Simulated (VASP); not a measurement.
# BaO (I4/mmm) in VASP: further runs

The runs below take BaO through relaxation of cell and atoms, electrostatic potential, with LDA, PBE.

Program: VASP 6.6.1. These are calculated values, not measurements. Logs are shortened: lines on timing, memory, paths and dates and some standing lists are left out, and cuts for length are marked.

### Step 1. The crystal as given

It takes space group I4/mmm (No. 139, tetragonal). The conventional cell has a = 3.949 Å, b = 3.949 Å, c = 5.576 Å, α = 90.00°, β = 90.00°, γ = 90.00°. Around Ba (site symmetry 4/mmm) lie 6 O at 2.79 Å. O (site symmetry 4/mmm) has 6 Ba at 2.79 Å as nearest neighbours.

The cell was built by a generator and isn't the measured one.

### Step 2. Relaxation of cell and atoms, LDA

INCAR

```
SYSTEM = BaO
ALGO     = Fast           ! electronic algorithm
EDIFF    = 1E-6           ! SCF threshold, eV
EDIFFG   = -0.005         ! ionic threshold
ENCUT    = 600            ! plane-wave cutoff, eV
GGA      = CA             ! functional
IBRION   = 2              ! ionic algorithm
ISIF     = 3              ! what is computed and relaxed
ISMEAR   = 0              ! smearing method
LASPH    = .TRUE.         ! aspherical terms in the spheres
LATTICE_CONSTRAINTS= .FALSE. .FALSE. .TRUE.
LCHARG   = .FALSE.        ! write CHGCAR
LREAL    = .FALSE.        ! projectors in reciprocal space
LWAVE    = .FALSE.        ! write WAVECAR
NELM     = 100            ! most SCF steps
NSW      = 40             ! ionic steps
PREC     = Accurate       ! precision mode
SIGMA    = 0.02           ! smearing width, eV
```

KPOINTS

```
k-points
0
G
  6 6 5
  0 0 0
```

POSCAR

```
BaO
1.0
    3.9488059502      0.0000000000      0.0000000000
    0.0000000000      3.9488059502      0.0000000000
    0.0000000000      0.0000000000      5.5763807941
Ba O
2 2
Direct
    0.0000000000      0.0000000000      0.0000000000
    0.5000000000      0.5000000000      0.5000000000
    0.5000000000      0.5000000000      0.0000000000
    0.0000000000      0.0000000000      0.5000000000
```

Potentials or basis: VASP PAW LDA potentials, release 64 (Ba_sv, O).

Run with:

```console
$ cat potpaw_LDA.64/Ba_sv/POTCAR potpaw_LDA.64/O/POTCAR > POTCAR
$ mpirun -np 1 vasp_std > vasp.out
```

OUTCAR:

```text
SYSTEM = BaO
   EDIFF = 1E-6
   EDIFFG = -0.005
   ENCUT = 600
   GGA = CA
   IBRION = 2
   ISIF = 3
   ISMEAR = 0
   LASPH = .TRUE.
   LREAL = .FALSE.
   NELM = 100
   NSW = 40
   PREC = Accurate

 ion  position               nearest neighbor table
   1  0.000  0.000  0.000-   4 2.79   4 2.79   3 2.79   3 2.79   3 2.79   3 2.79   2 3.95   2 3.95
                             2 3.95   2 3.95   2 3.95   2 3.95   2 3.95   2 3.95
   2  0.500  0.500  0.500-   3 2.79   3 2.79   4 2.79   4 2.79   4 2.79   4 2.79   1 3.95   1 3.95
                             1 3.95   1 3.95   1 3.95   1 3.95   1 3.95   1 3.95
   3  0.500  0.500  0.000-   2 2.79   2 2.79   1 2.79   1 2.79   1 2.79   1 2.79
   4  0.000  0.000  0.500-   1 2.79   1 2.79   2 2.79   2 2.79   2 2.79   2 2.79

  LATTYP: Found a simple tetragonal cell.
 ALAT       =     3.9488059502
 C/A-ratio  =     1.4121688593

  Lattice vectors:

 A1 = (   3.9488059502,   0.0000000000,   0.0000000000)
 A2 = (   0.0000000000,   3.9488059502,   0.0000000000)
 A3 = (   0.0000000000,   0.0000000000,   5.5763807941)

Analysis of symmetry for initial positions (statically):
=====================================================================
 Subroutine PRICEL returns following result:

  LATTYP: Found a body centered tetragonal cell.
 ALAT       =     3.9488059502
 C/A-ratio  =     1.4121688593

  Lattice vectors:

 A1 = (  -1.9744029751,  -1.9744029751,  -2.7881903971)
 A2 = (   1.9744029751,   1.9744029751,  -2.7881903971)
 A3 = (   1.9744029751,  -1.9744029751,   2.7881903971)

   2 primitive cells build up your supercell.

 Routine SETGRP: Setting up the symmetry group for a
 simple tetragonal supercell.

 Subroutine GETGRP returns: Found 16 space group operations
 (whereof 16 operations were pure point group operations)
 out of a pool of 16 trial point group operations.

The static configuration has the point symmetry D_4h.

Analysis of symmetry for dynamics (positions and initial velocities):
=====================================================================
 Subroutine PRICEL returns following result:

  LATTYP: Found a body centered tetragonal cell.
 ALAT       =     3.9488059502
 C/A-ratio  =     1.4121688593

  Lattice vectors:

 A1 = (  -1.9744029751,  -1.9744029751,  -2.7881903971)
 A2 = (   1.9744029751,   1.9744029751,  -2.7881903971)
 A3 = (   1.9744029751,  -1.9744029751,   2.7881903971)

   2 primitive cells build up your supercell.

 Routine SETGRP: Setting up the symmetry group for a
 simple tetragonal supercell.

 Subroutine GETGRP returns: Found 16 space group operations
 (whereof 16 operations were pure point group operations)
 out of a pool of 16 trial point group operations.

The dynamic configuration has the point symmetry D_4h.

 Subroutine INISYM returns: Found 16 space group operations
 (whereof 16 operations are pure point group operations),
 and found     2 'primitive' translations

----------------------------------------------------------------------------------------

                                     Primitive cell

  volume of cell :      43.4764

  direct lattice vectors                    reciprocal lattice vectors
    -1.974402975 -1.974402975 -2.788190397     0.000000000 -0.253241109 -0.179327782
     1.974402975  1.974402975 -2.788190397     0.253241109  0.000000000 -0.179327782
     1.974402975 -1.974402975  2.788190397     0.253241109 -0.253241109  0.000000000

  length of vectors
     3.945952345  3.945952345  3.945952345     0.310305516  0.310305516  0.358137012

  position of ions in fractional coordinates (direct lattice)
     0.000000000  0.000000000  0.000000000
     0.500000000  0.500000000  0.000000000

  ion indices of the primitive-cell ions
   primitive index   ion index
                 1           1
                 2           4

----------------------------------------------------------------------------------------

 KPOINTS: k-points

Automatic generation of k-mesh.
 Grid dimensions read from file:
 generate k-points for:    6    6    5

 Generating k-lattice:

  Cartesian coordinates                     Fractional coordinates (reciprocal lattice)
     0.042206852  0.000000000  0.000000000     0.166666667  0.000000000  0.000000000
     0.000000000  0.042206852  0.000000000     0.000000000  0.166666667  0.000000000
     0.000000000  0.000000000  0.035865556     0.000000000  0.000000000  0.200000000

  Length of vectors
     0.042206852  0.042206852  0.035865556

  Shift w.r.t. Gamma in fractional coordinates (k-lattice)
     0.000000000  0.000000000  0.000000000

 Subroutine IBZKPT returns following result:
 ===========================================

 Found     30 irreducible k-points:

 Following reciprocal coordinates:
            Coordinates               Weight
  0.000000  0.000000  0.000000      1.000000
  0.166667  0.000000  0.000000      4.000000
  0.333333  0.000000  0.000000      4.000000
  0.500000  0.000000  0.000000      2.000000
  0.166667  0.166667  0.000000      4.000000
  0.333333  0.166667  0.000000      8.000000
[... 16 lines left out ...]
  0.333333  0.000000  0.400000      8.000000
  0.500000  0.000000  0.400000      4.000000
 [... further k-points ...]
   k-points           NKPTS =     30   k-points in BZ     NKDIM =     30   number of bands    NBANDS=     20
   number of dos      NEDOS =    301   number of ions     NIONS =      4
   total plane-waves  NPLWV =  49152
   dimension x,y,z NGX =    32 NGY =   32 NGZ =   48
   dimension x,y,z NGXF=    64 NGYF=   64 NGZF=   96
   ions per type =               2   2
   NGX,Y,Z   is equivalent  to a cutoff of  13.47, 13.47, 14.31 a.u.
   NGXF,Y,Z  is equivalent  to a cutoff of  26.94, 26.94, 28.62 a.u.
 SYSTEM =  BaO
   PREC   = accura    normal or accurate (medium, high low for compatibility)
   ISTART =      0    job   : 0-new  1-cont  2-samecut
   ICHARG =      2    charge: 1-file 2-atom 10-const
   ISPIN  =      1    spin polarized calculation?
   LNONCOLLINEAR =      F non collinear calculations
   LSORBIT =      F    spin-orbit coupling
   LASPH  =      T    aspherical Exc in radial PAW
   ENCUT  =  600.0 eV  44.10 Ry    6.64 a.u.   7.89  7.89 11.14*2*pi/ulx,y,z
   NELM   =    100;   NELMIN=  2; NELMDL= -5     # of ELM steps
   EDIFF  = 0.1E-05   stopping-criterion for ELM
   LREAL  =      F    real-space projection
   EDIFFG = -.5E-02   stopping-criterion for IOM
   NSW    =     40    number of steps for IOM
   IBRION =      2    ionic relax: 0-MD 1-quasi-New 2-CG
   NFREE  =      1    steps in history (QN), initial steepest desc. (CG)
   ISIF   =      3    stress and relaxation
   ISYM   =      2    0-nonsym 1-usesym 2-fastsym
   POTIM  = 0.5000    time-step for ionic-motion
   TEBEG  =    0.0;   TEEND  =   0.0 temperature during run
   PSTRESS=    0.0 pullay stress
   NELECT =      32.0000    total number of electrons
   NUPDOWN=      -1.0000    fix difference up-down
   EMIN   =  10.00;   EMAX   =-10.00  energy-range for DOS
   EFERMI =   0.00;   METHOD = LEGACY
   ISMEAR =     0;   SIGMA  =   0.02  broadening in eV -4-tet -1-fermi 0-gaus
   EFERMI_NEDOS =   21; number of points for ismear=-14 and -15
   IALGO  =     68    algorithm
   IMIX   =      4    mixing-type and parameters
     AMIX     =   0.40;   BMIX     =  1.00
     AMIX_MAG =   1.60;   BMIX_MAG =  1.00
  volume/ion in A,a.u.               =      21.74       146.70
  Fermi-wavevector in a.u.,A,eV,Ry     =   1.173177  2.216983 18.726296  1.376344
  Thomas-Fermi vector in A             =   2.309594
   LORBIT       =      0    0 simple, 1 ext, 2 COOP (PROOUT), +10 PAW based schemes
   GGA     = CA    functional components
   LHFCALC =     F    Hartree Fock is set to
   AEXX    =    0.0000 exact exchange contribution
   IVDW    =     0    specifies the selected vdW correction
   LEPSILON=     F    determine dielectric tensor
   LRPA    =     F    only Hartree local field effects (RPA)
 conjugate gradient relaxation of ions
 non-spin polarized calculation
 RMM-DIIS sequential band-by-band and
 Gauss-broadening in eV      SIGMA  =   0.02
  energy-cutoff  :      600.00
  volume of cell :       86.95
 maximum number of plane-waves:      2922
 NGX is ok and might be reduce to    32
   NGX = 15   NGY = 15   NGZ = 23

--------------------------------------- Ionic step        1  -------------------------------------------

 number of electron      31.9999995 magnetization

 Free energy of the ion-electron system (eV)
  ---------------------------------------------------
  ext. energy  EPLUGINS =         0.00000000
  ---------------------------------------------------
  free energy    TOTEN  =       -26.16426006 eV

  energy without entropy =      -26.16426006  energy(sigma->0) =      -26.16426006

 E-fermi :   1.4586     XC(G=0):  -9.9656

 val. band max:        1.3740963699   @ k =   0.0000   0.0000   0.0000
 cond. band min:       3.2716659074   @ k =   0.0000   0.0000   0.0000
 fundamental gap:      1.8975695375
 Fermi energy:         1.4586350778

 k-point     1 :       0.0000    0.0000    0.0000
  band No.  band energies     occupation
      1     -24.3722      2.00000
      2     -24.0668      2.00000
      3     -13.4063      2.00000
      4     -13.2526      2.00000
      5     -10.3717      2.00000
      6      -9.4978      2.00000
[... 12 lines left out ...]
     19       5.9869      0.00000
     20       6.0002      0.00000

 k-point     2 :       0.1667    0.0000    0.0000
  band No.  band energies     occupation
      1     -24.3325      2.00000
      2     -24.0661      2.00000
      3     -13.5135      2.00000
      4     -13.3738      2.00000
      5     -10.2683      2.00000
      6      -9.4367      2.00000
[... 571 lines left out ...]
 VOLUME and BASIS-vectors are now :
 -----------------------------------------------------------------------------
  energy-cutoff  :      600.00
  volume of cell :       84.61
      direct lattice vectors                 reciprocal lattice vectors
     3.948805950  0.000000000  0.000000000     0.253241109  0.000000000  0.000000000
     0.000000000  3.948805950  0.000000000     0.000000000  0.253241109  0.000000000
     0.000000000  0.000000000  5.426386403     0.000000000  0.000000000  0.184284702

 POSITION                                       TOTAL-FORCE (eV/Angst)
 -----------------------------------------------------------------------------------
      0.00000      0.00000      0.00000         0.000000     -0.000000     -0.000000
      1.97440      1.97440      2.71319         0.000000     -0.000000      0.000000
      1.97440      1.97440      5.42639        -0.000000      0.000000     -0.000000
      0.00000      0.00000      2.71319         0.000000     -0.000000     -0.000000
 -----------------------------------------------------------------------------------
    total drift:                                0.000000     -0.000000      0.000000

  FREE ENERGIE OF THE ION-ELECTRON SYSTEM (eV)
  ---------------------------------------------------
  free  energy   TOTEN  =       -26.1978567255 eV

  energy  without entropy=      -26.1978567255  energy(sigma->0) =      -26.19785673

--------------------------------------- Ionic step        3  -------------------------------------------

 number of electron      31.9999992 magnetization

 Free energy of the ion-electron system (eV)
  ---------------------------------------------------
  ext. energy  EPLUGINS =         0.00000000
  ---------------------------------------------------
  free energy    TOTEN  =       -26.19805814 eV

  energy without entropy =      -26.19805814  energy(sigma->0) =      -26.19805814

 E-fermi :   1.8521     XC(G=0): -10.0941

 val. band max:        1.7121935632   @ k =   0.0000   0.0000   0.0000
 cond. band min:       3.3136311076   @ k =   0.0000   0.0000   0.0000
 fundamental gap:      1.6014375444
 Fermi energy:         1.8521491929

 k-point     1 :       0.0000    0.0000    0.0000
  band No.  band energies     occupation
      1     -24.1712      2.00000
      2     -23.8067      2.00000
      3     -13.3374      2.00000
      4     -13.1371      2.00000
      5     -10.2341      2.00000
      6      -9.3428      2.00000
[... 12 lines left out ...]
     19       6.1064      0.00000
     20       6.1064      0.00000

 k-point     2 :       0.1667    0.0000    0.0000
  band No.  band energies     occupation
      1     -24.1276      2.00000
      2     -23.8096      2.00000
      3     -13.4390      2.00000
      4     -13.2581      2.00000
      5     -10.1256      2.00000
      6      -9.2800      2.00000
[... 533 lines left out ...]
 VOLUME and BASIS-vectors are now :
 -----------------------------------------------------------------------------
  energy-cutoff  :      600.00
  volume of cell :       84.48
      direct lattice vectors                 reciprocal lattice vectors
     3.948805950  0.000000000  0.000000000     0.253241109  0.000000000  0.000000000
     0.000000000  3.948805950  0.000000000     0.000000000  0.253241109  0.000000000
     0.000000000  0.000000000  5.417890430     0.000000000  0.000000000  0.184573685

 POSITION                                       TOTAL-FORCE (eV/Angst)
 -----------------------------------------------------------------------------------
      0.00000      0.00000      0.00000        -0.000000     -0.000000     -0.000000
      1.97440      1.97440      2.70895        -0.000000     -0.000000     -0.000000
      1.97440      1.97440      0.00000         0.000000      0.000000      0.000000
      0.00000      0.00000      2.70895        -0.000000     -0.000000     -0.000000
 -----------------------------------------------------------------------------------
    total drift:                                0.000000     -0.000000     -0.000000

  FREE ENERGIE OF THE ION-ELECTRON SYSTEM (eV)
  ---------------------------------------------------
  free  energy   TOTEN  =       -26.1980581362 eV

  energy  without entropy=      -26.1980581362  energy(sigma->0) =      -26.19805814

 reached required accuracy - stopping structural energy minimisation
```

It took 52 s on 1 thread of Intel Xeon 6975P-C (Granite Rapids), shared host; peak memory 0.22 GiB.

Results:

```
Free energy                            : -26.1981 eV
Relaxed volume                         : 21.12 Å³/atom
Relaxed cell                           : a = 3.949 Å, b = 3.949 Å, c = 5.418 Å, α = 90.00°, β = 90.00°, γ = 90.00°
Space group after relaxing (to 0.05 Å) : I4/mmm (No. 139)
Energy gained by relaxing              : 8.4 meV/atom
Ionic steps                            : 3
Pressure after relaxing                : -2.0 GPa
Band gap on the k mesh                 : 1.60 eV
```

Stress tensor (GPa, compression positive):
```
-3.05  0.00  0.00
 0.00 -3.05  0.00
 0.00  0.00 -0.01
```

Step by step:
```
step  energy change (eV)  largest force (eV/Å)  pressure (GPa)  volume (Å³)
   1              0.0000                0.0000           -4.19        86.95
   2             -0.0336                0.0000           -2.16        84.61
   3             -0.0338                0.0000           -2.03        84.48
```

Final structure:
```yaml
crystal:
  lattice:
    - [3.94881, 0.00000, 0.00000]
    - [0.00000, 3.94881, 0.00000]
    - [0.00000, 0.00000, 5.41789]
  atoms:
    - { symbol: Ba, position: [0.00000, 0.00000, 0.00000] }
    - { symbol: Ba, position: [0.50000, 0.50000, 0.50000] }
    - { symbol: O, position: [0.50000, 0.50000, 0.00000] }
    - { symbol: O, position: [0.00000, 0.00000, 0.50000] }
```

Caveat: spin-orbit coupling is left out, which moves the levels of the heavy elements; an odd mesh through Γ misses points on the zone boundary, where band edges often lie.

(Part 1 of 2 ends here.)
